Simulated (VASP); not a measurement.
# InGaAs2 (P-4m2) in VASP: phonons with PBEsol

Aim: the phonons of InGaAs2 with PBEsol.

Everything below comes from runs of VASP 6.6.1. Logs are shortened: lines on timing, memory, paths and dates and some standing lists are left out, and cuts for length are marked.

## Step 1: The crystal as given

Symmetry: P-4m2, No. 115, tetragonal system. Conventional cell: a = 4.145 Å, b = 4.145 Å, c = 5.910 Å, α = 90.00°, β = 90.00°, γ = 90.00°. Ga (site symmetry -4m2) is surrounded by 4 As at 2.48 Å. In (site symmetry -4m2) has 4 As at 2.61 Å as nearest neighbours. As (site symmetry 2mm) is surrounded by 2 Ga at 2.48 Å and 2 In at 2.61 Å.

The cell was built by a generator and needn't be a form met in nature.

## Step 2: Phonons, PBEsol

POSCAR reads:

```
InGaAs2
1.0
    5.8622631879      0.0000000000      0.0000000000
    0.0000000000     -5.8622631879      0.0000000000
    0.0000000000      0.0000000000     -5.9096158941
  Ga              In              As
     2     2     4
Direct
     0.0000000000000000    0.5000000000000000    0.5000000000000000
     0.5000000000000000    1.0000000000000000    0.5000000000000000
     0.5000000000000000    0.5000000000000000    1.0000000000000000
     1.0000000000000000    1.0000000000000000    1.0000000000000000
     0.2500000000000000    0.2500000000000000    0.2697024017639703
     0.7500000000000000    0.7500000000000000    0.2697024017639703
     0.7500000000000000    0.2500000000000000    0.7302975982360297
     0.2500000000000000    0.7500000000000000    0.7302975982360297
```

INCAR.step1 reads:

```
  PREC = Accurate
  ENCUT = 600
  EDIFF = 1E-8
  ISMEAR = 0
  SIGMA = 0.03
  LREAL = False
  LASPH = True
  NELM = 80
  ALGO = Normal
  ISIF = 3
  LWAVE = False
  LCHARG = False
  GGA = PS
  KPAR = 4
  IBRION = 2
  NSW = 40
  EDIFFG = -0.002
```

INCAR.step2 reads:

```
  PREC = Accurate
  ENCUT = 600
  EDIFF = 1E-8
  ISMEAR = 0
  SIGMA = 0.03
  LREAL = False
  LASPH = True
  NELM = 80
  ALGO = Normal
  ISIF = 2
  LWAVE = False
  LCHARG = False
  GGA = PS
  KPAR = 4
  IBRION = 6
  NFREE = 2
  POTIM = 0.015
  NSW = 1
```

KPOINTS reads:

```
regular mesh
0
Gamma
  4 4 4
```

Potentials or basis: VASP PAW PBE potentials, release 64 (Ga_d, In_d, As).

On the command line:

```sh
> cat potpaw_PBE.64/Ga_d/POTCAR potpaw_PBE.64/In_d/POTCAR potpaw_PBE.64/As/POTCAR > POTCAR
> cp INCAR.step1 INCAR
> mpirun -np 4 vasp_std > vasp.out
> cp CONTCAR POSCAR
> cp INCAR.step2 INCAR
> mpirun -np 4 vasp_std > vasp.out
```

OUTCAR:

```text
PREC = Accurate
   ENCUT = 600
   EDIFF = 1E-8
   ISMEAR = 0
   LREAL = False
   LASPH = True
   NELM = 80
   ISIF = 2
   GGA = PS
   IBRION = 6
   NFREE = 2
   POTIM = 0.015
   NSW = 1

 ion  position               nearest neighbor table
   1  0.000  0.500  0.500-   5 2.48   6 2.48   7 2.48   8 2.48
   2  0.500  0.000  0.500-   5 2.48   6 2.48   7 2.48   8 2.48
   3  0.500  0.500  0.000-   5 2.62   6 2.62   7 2.62   8 2.62
   4  0.000  0.000  0.000-   5 2.62   6 2.62   7 2.62   8 2.62
   5  0.250  0.250  0.270-   1 2.48   2 2.48   3 2.62   4 2.62
   6  0.750  0.750  0.270-   1 2.48   2 2.48   3 2.62   4 2.62
   7  0.750  0.250  0.730-   1 2.48   2 2.48   3 2.62   4 2.62
   8  0.250  0.750  0.730-   1 2.48   2 2.48   3 2.62   4 2.62
[... 7 lines left out ...]
 A1 = (   5.8638832731,   0.0000000000,   0.0000000000)
 A2 = (   0.0000000000,  -5.8638832731,   0.0000000000)
 A3 = (   0.0000000000,   0.0000000000,  -5.9138307855)

Analysis of symmetry for initial positions (statically):
=====================================================================
 Subroutine PRICEL returns following result:

  LATTYP: Found a simple tetragonal cell.
 ALAT       =     4.1463916265
 C/A-ratio  =     1.4262595814

  Lattice vectors:

 A1 = (   2.9319416365,   2.9319416365,   0.0000000000)
 A2 = (   2.9319416365,  -2.9319416365,   0.0000000000)
 A3 = (   0.0000000000,   0.0000000000,  -5.9138307855)

   2 primitive cells build up your supercell.

 Routine SETGRP: Setting up the symmetry group for a
 simple tetragonal supercell.

 Subroutine GETGRP returns: Found  8 space group operations
 (whereof  8 operations were pure point group operations)
 out of a pool of 16 trial point group operations.

The static configuration has the point symmetry D_2d.

Analysis of symmetry for dynamics (positions and initial velocities):
=====================================================================
 Subroutine PRICEL returns following result:

  LATTYP: Found a simple tetragonal cell.
 ALAT       =     4.1463916265
 C/A-ratio  =     1.4262595814

  Lattice vectors:

 A1 = (   2.9319416365,   2.9319416365,   0.0000000000)
 A2 = (   2.9319416365,  -2.9319416365,   0.0000000000)
 A3 = (   0.0000000000,   0.0000000000,  -5.9138307855)

   2 primitive cells build up your supercell.

 Routine SETGRP: Setting up the symmetry group for a
 simple tetragonal supercell.

 Subroutine GETGRP returns: Found  8 space group operations
 (whereof  8 operations were pure point group operations)
 out of a pool of 16 trial point group operations.

The dynamic configuration has the point symmetry D_2d.

 Subroutine INISYM returns: Found  8 space group operations
 (whereof  8 operations are pure point group operations),
 and found     2 'primitive' translations

----------------------------------------------------------------------------------------

                                     Primitive cell

  volume of cell :     101.6739

  direct lattice vectors                    reciprocal lattice vectors
     2.931941637  2.931941637  0.000000000     0.170535455  0.170535455  0.000000000
     2.931941637 -2.931941637  0.000000000     0.170535455 -0.170535455  0.000000000
     0.000000000  0.000000000 -5.913830786     0.000000000  0.000000000 -0.169095132

  length of vectors
     4.146391626  4.146391626  5.913830786     0.241173553  0.241173553  0.169095132

  position of ions in fractional coordinates (direct lattice)
     0.500000000  0.500000000  0.500000000
     1.000000000  0.000000000  0.000000000
     1.000000000  0.500000000  0.269737066
     0.500000000  0.000000000  0.730262934

  ion indices of the primitive-cell ions
   primitive index   ion index
                 1           1
                 2           3
                 3           5
                 4           7

[... 79 lines left out ...]
   ISMEAR =     0;   SIGMA  =   0.03  broadening in eV -4-tet -1-fermi 0-gaus
   EFERMI_NEDOS =   21; number of points for ismear=-14 and -15
   IALGO  =     38    algorithm
   IMIX   =      4    mixing-type and parameters
     AMIX     =   0.40;   BMIX     =  1.00
     AMIX_MAG =   1.60;   BMIX_MAG =  1.00
  volume/ion in A,a.u.               =      25.42       171.53
  Fermi-wavevector in a.u.,A,eV,Ry     =   1.158170  2.188625 18.250295  1.341359
  Thomas-Fermi vector in A             =   2.294775
   LORBIT       =      0    0 simple, 1 ext, 2 COOP (PROOUT), +10 PAW based schemes
   GGA     = PS    functional components
   LHFCALC =     F    Hartree Fock is set to
   AEXX    =    0.0000 exact exchange contribution
   IVDW    =     0    specifies the selected vdW correction
   LEPSILON=     F    determine dielectric tensor
   LRPA    =     F    only Hartree local field effects (RPA)
 finite differences with symmetry
 non-spin polarized calculation
 Gauss-broadening in eV      SIGMA  =   0.03
  energy-cutoff  :      600.00
  volume of cell :      203.35
 maximum number of plane-waves:      6805
 NGX is ok and might be reduce to    48
   NGX = 23   NGY = 23   NGZ = 23

--------------------------------------- Ionic step        1  -------------------------------------------

 number of electron      71.9999954 magnetization

 Free energy of the ion-electron system (eV)
  ---------------------------------------------------
  ext. energy  EPLUGINS =         0.00000000
  ---------------------------------------------------
  free energy    TOTEN  =       -34.98460207 eV

  energy without entropy =      -34.98407315  energy(sigma->0) =      -34.98433761

------------------------ aborting loop because EDIFF is reached ----------------------------------------

  FORCE on cell =-STRESS in cart. coord.  units (eV):
  Direction    XX          YY          ZZ          XY          YZ          ZX
  --------------------------------------------------------------------------------------
  -------------------------------------------------------------------------------------
  Total       -0.0106943     -0.0106943      0.0127079      0.0000000     -0.0000000      0.0000000
  in kB       -0.0842606     -0.0842606      0.1001252      0.0000000     -0.0000000      0.0000000
  external PRESSURE =      -0.0227987 kB  Pullay stress =       0.0000000 kB
[... 107 lines left out ...]
  FREE ENERGIE OF THE ION-ELECTRON SYSTEM (eV)
  ---------------------------------------------------
  free  energy   TOTEN  =       -34.9836723723 eV

  energy  without entropy=      -34.9831434546  energy(sigma->0) =      -34.98340791

[... ionic steps 4 to 10 ...]

--------------------------------------- Ionic step       11  -------------------------------------------

 number of electron      71.9999954 magnetization

------------------------ aborting loop because EDIFF is reached ----------------------------------------
[... 79 lines left out ...]
--------------------------------------- Ionic step       13  -------------------------------------------

 number of electron      71.9999954 magnetization

 Free energy of the ion-electron system (eV)
  ---------------------------------------------------
  ext. energy  EPLUGINS =         0.00000000
  ---------------------------------------------------
  free energy    TOTEN  =       -34.98357944 eV

  energy without entropy =      -34.98308625  energy(sigma->0) =      -34.98333285

 E-fermi :   4.0574     XC(G=0):  -9.4603

 val. band max:        4.0494437528   @ k =   0.0000   0.0000   0.0000
 cond. band min:       4.0653123826   @ k =   0.0000   0.0000   0.0000
 fundamental gap:      0.0158686297
 Fermi energy:         4.0573780677

 k-point     1 :       0.0000    0.0000    0.0000
  band No.  band energies     occupation
      1     -10.8337      2.00000
      2     -10.8227      2.00000
      3     -10.8221      2.00000
      4     -10.7625      2.00000
      5     -10.7620      2.00000
      6     -10.7364      2.00000
[... 990 lines left out ...]
  FREE ENERGIE OF THE ION-ELECTRON SYSTEM (eV)
  ---------------------------------------------------
  free  energy   TOTEN  =       -34.9835794432 eV

  energy  without entropy=      -34.9830862487  energy(sigma->0) =      -34.98333285

 INTERNAL STRAIN TENSORS FROM DISPLACED ATOMS
 ============================================

 INTERNAL STRAIN TENSOR FOR ION    1 for displacements in x,y,z  (eV/Angst):
          X           Y           Z          XY          YZ          ZX
  --------------------------------------------------------------------------------
  x     0.00000     0.00000     0.00000     0.00000     6.18592     0.00000
  y     0.00000     0.00000     0.00000     0.00000     0.00000     6.18593
  z     0.00000     0.00000     0.00000     7.02630     0.00000     0.00000

 INTERNAL STRAIN TENSOR FOR ION    8 for displacements in x,y,z  (eV/Angst):
          X           Y           Z          XY          YZ          ZX
  --------------------------------------------------------------------------------
  x     0.00000     0.00000    -0.00000     0.00000    -7.23821    -0.76404
  y    -0.00000    -0.00000     0.00000     0.00000    -0.76404    -7.23821
  z    -0.73076    -0.73076    -1.39828    -8.26590     0.00000     0.00000

 Eigenvectors and eigenvalues of the dynamical matrix
 ----------------------------------------------------

   1 f  =    7.084686 THz    44.514393 2PiTHz  236.319678 cm-1    29.299893 meV
             X         Y         Z           dx          dy          dz
      0.000000 -2.931942 -2.956915    -0.065046    0.485329   -0.000000
      2.931942  0.000000 -2.956915    -0.065046    0.485329    0.000000
      2.931942 -2.931942  0.000000    -0.008479    0.063262   -0.000000
      0.000000  0.000000  0.000000    -0.008479    0.063262    0.000000
      1.465971 -1.465971 -1.595179    -0.188906   -0.243487    0.000000
      4.397912 -4.397912 -1.595179    -0.188906   -0.243487   -0.000000
      4.397912 -1.465971 -4.318651     0.262277   -0.303957    0.000000
      1.465971 -4.397912 -4.318651     0.262277   -0.303957   -0.000000
[... 243 lines left out ...]
  24 f/i=    0.006717 THz     0.042207 2PiTHz    0.224071 cm-1     0.027781 meV
             X         Y         Z           dx          dy          dz
      0.000000 -2.931942 -2.956915     0.294238   -0.136154   -0.000000
      2.931942  0.000000 -2.956915     0.294238   -0.136154   -0.000000
      2.931942 -2.931942  0.000000     0.375267   -0.173649   -0.000000
      0.000000  0.000000  0.000000     0.375267   -0.173649   -0.000000
      1.465971 -1.465971 -1.595179     0.303345   -0.139835   -0.000000
      4.397912 -4.397912 -1.595179     0.303345   -0.139835   -0.000000
      4.397912 -1.465971 -4.318651     0.303973   -0.141192   -0.000000
      1.465971 -4.397912 -4.318651     0.303973   -0.141192   -0.000000

 ELASTIC MODULI CONTR FROM IONIC RELAXATION (kBar)
 Direction    XX          YY          ZZ          XY          YZ          ZX
 --------------------------------------------------------------------------------
 XX          -1.4930     -1.4930     -2.8568      0.0000     -0.0000     -0.0000
 YY          -1.4930     -1.4930     -2.8568      0.0000     -0.0000     -0.0000
 ZZ          -2.8568     -2.8568     -5.4665      0.0000     -0.0000     -0.0000
 XY           0.0000      0.0000      0.0000   -319.4866     -0.0000     -0.0000
 YZ          -0.0000     -0.0000     -0.0000     -0.0000   -221.7736      0.0000
 ZX          -0.0000     -0.0000     -0.0000     -0.0000      0.0000   -221.7739
 --------------------------------------------------------------------------------
```

Wall time 15 min (4 MPI ranks of Intel Xeon Platinum 8259CL at 2.50GHz (Skylake/Cascade Lake), shared host); peak memory 0.78 GiB.

Results:

```
Relaxed volume                                          : 25.42 Å³/atom
Relaxed cell                                            : a = 5.864 Å, b = 5.864 Å, c = 5.914 Å, α = 90.00°, β = 90.00°, γ = 90.00°
Space group after relaxing (to 0.05 Å)                  : P-4m2 (No. 115)
Highest phonon frequency at Γ, LO-TO splitting left out : 236 cm⁻¹
```

Final structure:
```
Ga In As
1.0
     5.86388    0.00000    0.00000
     0.00000   -5.86388    0.00000
     0.00000    0.00000   -5.91383
Ga In As
2 2 4
Direct
  0.00000 0.50000 0.50000
  0.50000 0.00000 0.50000
  0.50000 0.50000 0.00000
  0.00000 0.00000 0.00000
  0.25000 0.25000 0.26974
  0.75000 0.75000 0.26974
  0.75000 0.25000 0.73026
  0.25000 0.75000 0.73026
```

Phonon frequencies in cm⁻¹ (negative: imaginary):
```tsv
q point	frequencies
(0.000, 0.000, 0.000)	0 0 0 49 57 57 58 58 71 185 194 194 197 202 206 216 216 221 225 226 228 228 236 236
```

Caveat: the PAW data sets were made with another functional, which shifts forces and pressure a little.
